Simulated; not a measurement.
An input:

```yaml
crystal:
  lattice:
    - [3.6527053927, 0.0, 0.0]
    - [-1.8263526964, 3.1633356626, 0.0]
    - [0.0, 0.0, 6.0052639515]
  atoms:
    - { symbol: Pb, position: [0.3333333333, 0.6666666667, 0.25] }
    - { symbol: Pb, position: [0.6666666667, 0.3333333333, 0.75] }
hamiltonian:
  xc: r2scan
  pseudopotentials:
    kind: paw
    paw:
      Pb: "pseudopotentials/Pb.paw"
basis:
  ecutwfc: 500
  fft_grid_basis: typed
kpoints:
  mp_grid: { grid: [12, 12, 6], shift: [0, 0, 0] }
magnetization:
  spin_polarized: false
scf:
  occupations: { method: fermi_dirac, width: 0.1 }
  lower_state_search: "off"
output:
  stress: true
```

Terminal output

```
Engine: dft, x86_64-unknown-linux-gnu
Pseudopotentials: kind: paw
Pseudopotential: Pb, paw, valence charge 14, recommended cutoff 500 eV (meta_gga) 
Functional definition: r2SCAN
  parameter k0 = 0.174
  parameter k1 = 0.065
  parameter a1 = 4.9479
  exchange = r2scan_x(k0 = k0, k1 = k1, a1 = a1)
  correlation = r2scan_c
Crystal: 2 atoms, lattice volume = 69.389 Å³
Basis set: ecut = 500 eV, 1761 PW (Γ), exchange–correlation on 108×108×180 points (64 copies of the dense FFT grid, shifted against one another)
Bands: 18, of which v1, the nominal top of the filled ones, is band 14 counted from 1 (13 counted from 0)
Symmetry: 24 space group operations
Space group: P63/mmc (ITA 194), of the structure as read, at distance tolerance 4.1e-5 Å
k-points: 76 of 864
Non-local potential: Pb, projectors of the file, l = 0: 2, l = 1: 2, l = 2: 2, l = 3: 2
PAW form: soft (Blöchl's): semilocal exchange-correlation on the pseudo side does not see the compensation charge
PAW frozen core: Pb, regenerated for the run's functional (the file was generated under x = pbe(κ = 0.804, μ = 0.2195149727645171), c = pbe(β = 0.06672455060314922))
PAW one-centre angular grid: Pb, 590 points (default); XC on 160 Gauss nodes
Initial density: superposition of atomic densities (neutral atoms: chi_scale 0, normalization atom), corrected by the library's trained network
Initial wavefunctions: pseudopotential atomic-orbital guess
Functional: x = r2scan, c = r2scan; τ floored in thin density (d = 2e-4 eV/Å³)
SCF iter   1: F=-23841.599002 eV  HF=-23841.611227 eV  |F-HF|=1.22e-2  |Δ(HF+E_count)|=         —  Δρ=6.60e-3  dr2=2.06e-2  dr2_τ=7.15e-4  ethr=1.77e-3  ⟨swp⟩=5.9  Hψ=6992  notcnv=0
SCF iter   2: F=-23841.605297 eV  HF=-23841.607414 eV  |F-HF|=2.12e-3  |Δ(HF+E_count)|=   3.81e-3  Δρ=2.97e-3  dr2=4.33e-3  dr2_τ=1.24e-4  ethr=7.36e-5  ⟨swp⟩=3.0  Hψ=3463  notcnv=0
SCF iter   3: F=-23841.606814 eV  HF=-23841.606653 eV  |F-HF|=1.60e-4  |Δ(HF+E_count)|=   7.60e-4  Δρ=4.42e-4  dr2=2.09e-4  dr2_τ=2.77e-6  ethr=1.55e-5  ⟨swp⟩=2.2  Hψ=2663  notcnv=0
SCF iter   4: F=-23841.606880 eV  HF=-23841.606850 eV  |F-HF|=2.99e-5  |Δ(HF+E_count)|=   1.97e-4  Δρ=2.44e-4  dr2=3.91e-5  dr2_τ=5.70e-7  ethr=7.46e-7  ⟨swp⟩=2.0  Hψ=2733  notcnv=0
SCF iter   5: F=-23841.606888 eV  HF=-23841.606886 eV  |F-HF|=1.81e-6  |Δ(HF+E_count)|=   3.58e-5  Δρ=7.78e-5  dr2=3.98e-6  dr2_τ=1.89e-7  ethr=1.40e-7  ⟨swp⟩=3.0  Hψ=2584  notcnv=0
SCF iter   6: F=-23841.606889 eV  HF=-23841.606889 eV  |F-HF|=1.59e-7  |Δ(HF+E_count)|=   2.99e-6  Δρ=9.46e-6  dr2=9.57e-8  dr2_τ=1.42e-9  ethr=3.57e-10  ⟨swp⟩=3.7  Hψ=6406  notcnv=0
SCF 1 converged in 6 iterations: F = -23841.606889 eV  dr2 = 9.57e-8
SCF converged after 6 iterations
Free energy (F): -23841.606889 eV
Harris-Foulkes:  -23841.606889 eV  (|F-HF|=1.59e-7)
Internal energy: -23841.567287 eV  (E = F + TS)
E sigma→0 (E₀):  -23841.587088 eV
Entropy (-TS):   -0.039602 eV (-19.801 meV/atom)
Fermi energy:    9.026748 eV
--- Per-component energies (eV) ---
  E_band       = -140.767355
  E_kinetic    = 573.570709
  E_local      = -2211.517056  (includes V_loc(G=0)·N_el)
  E_nonlocal   = 700.631173
  E_hartree    = 874.803699
  E_xc         = -414.347904
  E_vxc        = -287.759366  (∫ρ·V_xc dr)
  E_paw        = -20867.397964  (= ΣΔE_a)
  E_vpaw       = -686.811295  (= ΣTr[D̂ρ^β])
  E_aug_tail   = 0.000038  (compensation charges beyond the density's cutoff)
  E_vtau       = 21.505202  (kinetic-family band-sum trace: ∫τ·v_τ [+ j·A + Jᵃ·Aᵃ] dr)
  E_ewald      = -2499.240986
  E_core_change = 1.931005  (= ΣΔE_core)
  E_smearing   = -0.039602  (= −TS)
  E_closure    = 0.000000  (closes the sum)
  Σ components = -23841.606889   (vs F -23841.606889, Δ=0.00e0)
--- Stress (GPa, compression-positive) ---
       -3.930075       0.000000       0.000000
        0.000000      -3.930075       0.000000
        0.000000       0.000000      -3.627684
  P = ⅓ Tr σ = -3.8293 GPa (-38.293 kbar)
```

Launched by

```sh
dft run input.yaml --threads 1 --pin off --max-ram 3584MiB --backend cpu --events-out ev --progress --plain --runs-dir out
```

On 1 thread of Intel(R) Xeon(R) Platinum 8259CL CPU @ 2.50GHz (Skylake/Cascade Lake) (shared host) this took about 16 s of wall time and 16 s of CPU time.
